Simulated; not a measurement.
## How far is this TaS2 from the hull?

Computed with DFT PBE, scalar-relativistic, plane waves, PAW. All cells share a 420 eV cutoff and Γ-centred k meshes spaced at most about 0.3 Å⁻¹ (about 0.25 or finer for metals, 2π included). No spin polarisation.

The zero of energy is the elements' standard structures at the same level; no fitted shifts are applied.

Temperature and zero-point effects are left out. For metals, differences of a few meV/atom aren't resolved. No dispersion correction is applied, so the spacing and binding between layers, chains or molecules are poorly described (R3m), and this can change margins and order among such cells. These runs have no spin–orbit coupling, which can matter for Ta. In p-3m1, R3m an odd number of electrons in the primitive cell allows no gap without spin; a larger cell or a magnetic state could open one. A magnetic state wasn't ruled out in cells without spin, among them p-3m1. The reference form of S is held partly by dispersion forces, which this level lacks.

The competitors are the elements and 8 reference phases of this chemical system (from databases or known types: Ta27S50, Ta2S, Ta3S2, Ta5S8, Ta6S, Ta7S12, TaS2, TaS3), relaxed at the same level; other known phases may be missing.

The candidate was reached from: thin slice cut from a crystal along (001). This is a two-dimensional sheet: the third axis spans vacuum and isn't periodic.

```xyz
3
Lattice="3.3790 0.0000 0.0000 -1.6895 2.9263 0.0000 0.0000 0.0000 29.8967" Properties=species:S:1:pos:R:3 pbc="T T F"
Ta    0.0000    0.0000    9.0000
S     0.0000    1.9509    7.4675
S     1.6895    0.9754   10.5325
```

Question: Where does it stand against these competitors?

Answer: Not the lowest form: another structure of the same formula lies lower. Its formation energy is -1.042 eV/atom. The lowest competing phase at this composition is this:

| phase | space group | source | share of atoms | ΔE_f (eV/atom) |
| --- | --- | --- | --- | --- |
| TaS2 | R3m (No. 160) | Materials Project | 1.0000 | -1.065 |

The candidate lies 23 meV/atom above this phase. The rivals are bulk phases, so the margin includes the cost of making a free sheet. Whether it is a true minimum wasn't tested by phonons.
